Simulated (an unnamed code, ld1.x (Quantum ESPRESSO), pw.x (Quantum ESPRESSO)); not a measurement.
Nb (Z = 41): does the ultrasoft potential hold in the solid?

ld1.x (Quantum ESPRESSO) 7.5 input, shortened:

```
&input
   title='Nb', zed=41., rel=1, dft='PBESOL', iswitch=3,
   config='[Kr] 4d3.5 5s0 5p0'
 /
 &inputp
   pseudotype=3, tm=.true., lloc=-2, rcloc=1.70,
   nlcc=.true., new_core_ps=.true., rcore=1.55,
   which_augfun='PSQ', rmatch_augfun_nc=.true.
 /
6
4S  1  0   2.00   0.00  1.90  2.15  0.0
5S  2  0   0.00   0.00  1.90  2.15  0.0
4P  2  1   6.00   0.00  1.70  1.90  0.0
5P  3  1   0.00   0.00  1.70  1.90  0.0
4D  3  2   3.50   0.00  2.45  2.85  0.0
4D  3  2   0.00  -0.55  2.45  2.85  0.0
 &test
   configts(1)='4s2 4p6 4d3.5 5s0 5p0'
 /
```

Atomic tests: cutoffs needed: 25 Ry and 40 Ry (the cutoffs (Ry, on a coarse ladder) from which the occupation-weighted sum of valence levels, in a spherical-Bessel basis at the reference potential, stays within 10 and 1 mRy of its value at 400 Ry); ghost test: no extra level below or beside the all-electron valence levels (s, p, d, f tested) (spherical-Bessel basis up to 400 Ry, 20 bohr box); configuration tests: 1 of 7 tests not solved or not reliable.

Crystal test: sc Nb in pw.x 7.5, no spin, 12³ k-points, Fermi–Dirac smearing 0.01 Ry, cutoffs 50/400 Ry. The reference is all-electron LAPW (unnamed code) with the same functional, mesh and smearing; V0 and B0 come from Birch–Murnaghan fits to the pressures at five volumes. Errors are pseudo minus all-electron; Δ is the rms difference of the E(V) curves that follow from these fits, minima aligned, over ±6 % about the mean V0. Mesh and smearing are coarse, so the numbers serve the comparison and aren't converged zero-temperature values; the lattice is a test structure that the element need not adopt.

| V (Å³/atom) | P all-electron (GPa) | P pseudo (GPa) |
| --- | --- | --- |
| 18.214 | 10.06 | 17.18 |
| 18.694 | 5.59 | 12.59 |
| 19.173 | 1.63 | 8.49 |
| 19.652 | -1.87 | 4.83 |
| 20.132 | -4.97 | 1.54 |

All-electron: a0 = 2.687 Å (V0 = 19.39 Å³/atom), B0 = 142.4 GPa.

Pseudopotential: mean pressure error (GPa): +6.84. The pressure does not cross zero within the volumes sampled, so no fit is given. The largest radius (2.85 bohr) exceeds half the bond length (2.53 bohr), so the spheres overlap, which is one possible source of error among others. This is a poor potential for the solid. Atomic configuration tests: 1 of 7 tests not solved or not reliable.

At the middle volume, how do free energy and pressure move when the wave cutoff is lowered (ecutrho held at 400 Ry)?

```csv
cutoff (Ry),shift of F (meV/atom),shift of P (GPa)
22,+283.2,-9.16
30,+38.9,-1.21
40,+2.7,-0.13
```

Input at the middle volume:

```
&control
  calculation='scf', prefix='x', pseudo_dir='./', outdir='./tmp', tstress=.true., disk_io='none'
/
&system
  ibrav=0, nat=1, ntyp=1, ecutwfc=50, ecutrho=400, nbnd=14,
  occupations='smearing', smearing='fd', degauss=0.01
/
&electrons
  conv_thr=1e-09, mixing_beta=0.4, electron_maxstep=70
/
ATOMIC_SPECIES
Nb 1.0 Nb.UPF
CELL_PARAMETERS angstrom
  2.67647602 0.00000000 0.00000000
  0.00000000 2.67647602 0.00000000
  0.00000000 0.00000000 2.67647602
ATOMIC_POSITIONS crystal
Nb 0.0000 0.0000 0.0000
K_POINTS automatic
12 12 12 0 0 0
```

```bash
pw.x < Nb.scf.in > Nb.scf.out
```

Lines of the output:

```
Message from routine setup:
     using ibrav=0 with symmetry is DISCOURAGED, use correct ibrav instead
     lattice parameter (alat)  =       5.0578  a.u.
     unit-cell volume          =     129.3858 (a.u.)^3
     number of electrons       =        13.00
     number of Kohn-Sham states=           14
     kinetic-energy cutoff     =      50.0000  Ry
     charge density cutoff     =     400.0000  Ry
     scf convergence threshold =      1.0E-09
     Exchange-correlation= PBESOL
     number of k points=    84  Fermi-Dirac smearing, width (Ry)=  0.0100
     iteration #  1     ecut=    50.00 Ry     beta= 0.40
     negative rho (up, down):  1.266E-04 0.000E+00
     total energy              =    -113.82096029 Ry
     estimated scf accuracy    <       5.93921376 Ry
     iteration #  2     ecut=    50.00 Ry     beta= 0.40
     total energy              =    -115.30555540 Ry
     estimated scf accuracy    <       0.20610979 Ry
     iteration #  3     ecut=    50.00 Ry     beta= 0.40
     total energy              =    -115.30458149 Ry
     estimated scf accuracy    <       0.04636597 Ry
     iteration #  4     ecut=    50.00 Ry     beta= 0.40
     total energy              =    -115.30159374 Ry
     estimated scf accuracy    <       0.09695957 Ry
     iteration #  5     ecut=    50.00 Ry     beta= 0.40
     total energy              =    -115.31127955 Ry
     estimated scf accuracy    <       0.00333170 Ry
     iteration #  6     ecut=    50.00 Ry     beta= 0.40
     total energy              =    -115.31188308 Ry
     estimated scf accuracy    <       0.00021197 Ry
     iteration #  7     ecut=    50.00 Ry     beta= 0.40
     total energy              =    -115.31199500 Ry
     estimated scf accuracy    <       0.00008451 Ry
     iteration #  8     ecut=    50.00 Ry     beta= 0.40
     total energy              =    -115.31199368 Ry
     estimated scf accuracy    <       0.00002269 Ry
     [... 7 iterations left out ...]
     iteration # 16     ecut=    50.00 Ry     beta= 0.40
     total energy              =    -115.31199604 Ry
     estimated scf accuracy    <       0.00000235 Ry
     iteration # 17     ecut=    50.00 Ry     beta= 0.40
     total energy              =    -115.31199603 Ry
     estimated scf accuracy    <       0.00000238 Ry
     iteration # 18     ecut=    50.00 Ry     beta= 0.40
     total energy              =    -115.31199599 Ry
     estimated scf accuracy    <       0.00000240 Ry
     iteration # 19     ecut=    50.00 Ry     beta= 0.40
     total energy              =    -115.31199639 Ry
     estimated scf accuracy    <       0.00000018 Ry
     iteration # 20     ecut=    50.00 Ry     beta= 0.40
     total energy              =    -115.31199643 Ry
     estimated scf accuracy    <          9.0E-09 Ry
     iteration # 21     ecut=    50.00 Ry     beta= 0.40
     total energy              =    -115.31199643 Ry
     estimated scf accuracy    <       0.00000001 Ry
     iteration # 22     ecut=    50.00 Ry     beta= 0.40
     total energy              =    -115.31199643 Ry
     estimated scf accuracy    <          2.4E-09 Ry
     iteration # 23     ecut=    50.00 Ry     beta= 0.40
     the Fermi energy is    16.6450 ev
!    total energy              =    -115.31199643 Ry
     estimated scf accuracy    <          4.0E-10 Ry
     smearing contrib. (-TS)   =      -0.00485958 Ry
     The total energy is F=E-TS. E is the sum of the following terms:
     one-electron contribution =     -24.01738356 Ry
     hartree contribution      =      17.76310329 Ry
     xc contribution           =     -14.24826903 Ry
     ewald contribution        =     -94.80458755 Ry
     convergence has been achieved in  23 iterations
          total   stress  (Ry/bohr**3)                   (kbar)     P=       84.91
     Message from routine punch:
     Nothing written, as per user request (disk_io='none')
```

The run at the middle volume (84 k-points, 23 iterations) took about 44 s on one core of a shared host (Neoverse-N1, 64 threads, 498 GiB, load 42).
